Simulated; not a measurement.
Vibrational response of InTe

The calculation used DFT PBE, scalar-relativistic, plane waves, PAW. Plane waves to 420 eV; Γ-centred k mesh 18×18×18; Fermi-Dirac smearing of 0.15 eV. No spin polarisation. Phonons by linear response, acoustic sum rule imposed.

Relaxed structure:
```yaml
crystal:
  lattice:
    - [-2.22585, 2.22585, 3.14781]
    - [2.22585, -2.22585, 3.14781]
    - [2.22585, 2.22585, -3.14781]
  atoms:
    - { symbol: In, position: [0.50000, 0.50000, 0.00000] }
    - { symbol: Te, position: [0.00000, 0.00000, 0.00000] }
```

The cell was relaxed from a distorted copy of a database structure. In a metal, frequencies depend on the k mesh and the smearing, soft modes most. Spin–orbit coupling is left out, which matters for heavy elements.

Optical modes at Γ:
| frequency (cm⁻¹) | degeneracy |
| --- | --- |
| 75 | 3 |

All 3 optical modes at Γ are real: no displacement of atoms at fixed cell lowers the energy to second order. Strains and modes at other wave vectors aren't tested by this run.

Time and hardware: the PBE phonon run behind this took 11 min of wall time on one thread of Arm Neoverse V2, with a peak memory of 2.3 GiB. The host was shared with other jobs. The program was a development build.
